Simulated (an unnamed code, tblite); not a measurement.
# Zn₂CdO₃ with GFN1-xTB from a Python script

These are simulated results from tblite 0.8.0, not measurements. The cell was built from a prototype and was relaxed with r2SCAN in plane waves (unnamed code). It may be hypothetical. All runs are without spin polarisation.

It is tetragonal, I4/mmm (No. 139); conventional cell a = 3.166 Å, c = 13.137 Å, 10.97 Å³ an atom. Cd has 6 O at 2.24–2.30 Å; O has 5 Zn at 2.03–2.24 Å and 1 Cd at 2.30 Å; Zn has 6 O at 2.03–2.24 Å; O has 4 Cd at 2.24 Å and 2 Zn at 2.24 Å.

tblite solves periodic systems at the zone centre alone, so the script builds a cluster of 3×3×1 conventional cells (108 atoms), which folds in a coarse mesh of k points.

run.py reads:

```python
import json
from ase import Atoms
from ase.build import make_supercell
from ase.units import Bohr, GPa, Hartree
from tblite.interface import Calculator

atoms = Atoms(['Cd', 'O', 'Zn', 'O', 'Zn', 'O'],
              cell=[[-1.58302398, 1.58302398, 6.56861294], [1.58302398, -1.58302398, 6.56861294], [1.58302398, 1.58302398, -6.56861294]],
              scaled_positions=[[0.0, 0.0, 0.0], [0.825171797, 0.825171797, 0.0], [0.329254382, 0.329254382, 0.0], [0.174828203, 0.174828203, 0.0], [0.670745618, 0.670745618, 0.0], [0.5, 0.5, 0.0]],
              pbc=True)
cluster = make_supercell(atoms, [[0, 3, 3], [3, 0, 3], [1, 1, 0]])
calc = Calculator('GFN1-xTB', cluster.numbers, cluster.positions / Bohr, lattice=cluster.cell[:] / Bohr, periodic=cluster.pbc)
calc.set('temperature', 0.02 / Hartree)
calc.set('max-iter', 150)
res = calc.singlepoint()
levels = res.get('orbital-energies') * Hartree
nv = round(res.get('orbital-occupations').sum() / 2)
cells = len(cluster) // len(atoms)
out = {'energy_per_cell': res.get('energy') * Hartree / cells, 'homo': levels[nv - 1], 'lumo': levels[nv],
       'stress': (-res.get('virial') * Hartree / cluster.get_volume() / GPa).tolist(), 'charges': res.get('charges')[:len(atoms)].tolist(), 'electrons': 2 * nv / cells}
json.dump(out, open('results.json', 'w'))
for key, value in out.items():
    print(key, value)
```

Command: `python run.py`.

What it printed:

```
------------------------------------------------------------
  cycle        total energy    energy error   density error
------------------------------------------------------------
      1     -220.9775666203  -2.2031611E+02   1.2474551E+00
      2     -202.3334177114   1.8644149E+01   1.2453270E+00
      3     -286.2826981886  -8.3949280E+01   4.4566751E-01
      4     -293.7122719442  -7.4295738E+00   1.4576910E-01
      5     -291.9985130924   1.7137589E+00   1.9553062E-01
      6     -293.1173231736  -1.1188101E+00   1.0059340E-01
      7     -293.7449204226  -6.2759725E-01   6.2900061E-02
      8     -293.8666826540  -1.2176223E-01   4.5133459E-02
      9     -293.9076222547  -4.0939601E-02   3.9360661E-02
     10     -293.9078600572  -2.3780252E-04   3.6752046E-02
     11     -293.9282300958  -2.0370039E-02   3.3015560E-02
     12     -293.9452477296  -1.7017634E-02   2.6650762E-02
     13     -293.9780703890  -3.2822659E-02   1.5621259E-02
     14     -293.9817229664  -3.6525774E-03   1.3590157E-02
     15     -293.9919372191  -1.0214253E-02   5.9989487E-03
     16     -293.9928577260  -9.2050686E-04   4.2528588E-03
     17     -293.9939282964  -1.0705704E-03   3.0682060E-03
     18     -293.9945334090  -6.0511258E-04   2.0812189E-03
     19     -293.9949284858  -3.9507683E-04   1.1720977E-03
     20     -293.9950266372  -9.8151398E-05   8.7931803E-04
     21     -293.9950618832  -3.5245990E-05   6.3038918E-04
     22     -293.9950711949  -9.3116695E-06   4.8620974E-04
     23     -293.9950779041  -6.7091457E-06   3.8386454E-04
     24     -293.9950885513  -1.0647258E-05   1.9636020E-04
     25     -293.9950897213  -1.1700022E-06   1.2598416E-04
     26     -293.9950904957  -7.7434782E-07   5.8350354E-05
     27     -293.9950904527   4.2971124E-08   5.0875270E-05
     28     -293.9950906292  -1.7653963E-07   2.3966994E-05
     29     -293.9950906587  -2.9448302E-08   1.4372896E-05
------------------------------------------------------------

energy_per_cell -444.4452167323406
homo -16.173093627762505
lumo -16.173093627762142
stress [[20.375610953869046, -4.382463723676937e-07, -1.80667954572866e-05], [-4.382463723840186e-07, 20.375610953866786, -1.806679541466687e-05], [-1.806679545736717e-05, -1.8066795414563387e-05, 18.370086407467944]]
charges [-0.16739112562750447, -0.47086866068794464, 0.7026829396322295, -0.4708430557447052, 0.7026586945811693, -0.29555085121001934]
electrons 24.0
```

The cycle table is in hartree for the whole cluster, and the lines after it are in eV (the energy for one cell). The printed stress is in GPa and positive in compression, and the pressure is its mean diagonal.

GFN1-xTB gives no gap at the points read. On the same cell, plane-wave PBE (unnamed code, 12×12×12 k points and the special points) gives no gap (an overlap of 0.04 eV at the points read) and r2SCAN a gap of 0.51 eV; on shared hosts these took about 26 and 67 core-seconds on the 6-atom cell. Semilocal gaps usually lie below measured ones.

The same script was run on cells scaled at fixed shape and fractional coordinates:

```json
{"volume (Å³/atom)": "9.66", "energy (meV/atom)": "237.2", "pressure (GPa, positive in compression)": "39.81", "gap (eV)": "0.00"}
{"volume (Å³/atom)": "10.32", "energy (meV/atom)": "98.1", "pressure (GPa, positive in compression)": "28.39", "gap (eV)": "0.00"}
{"volume (Å³/atom)": "10.97", "energy (meV/atom)": "0.0", "pressure (GPa, positive in compression)": "19.71", "gap (eV)": "0.00"}
{"volume (Å³/atom)": "11.63", "energy (meV/atom)": "-66.5", "pressure (GPa, positive in compression)": "12.96", "gap (eV)": "0.00"}
{"volume (Å³/atom)": "12.29", "energy (meV/atom)": "-108.5", "pressure (GPa, positive in compression)": "7.68", "gap (eV)": "0.00"}
```

The minimum lies beyond the largest of these volumes.

xTB was fitted mostly to molecules, and a small cluster samples few k points, so gaps, pressures and kinks along a curve can be far from a solid's.

Spin-orbit coupling is left out.
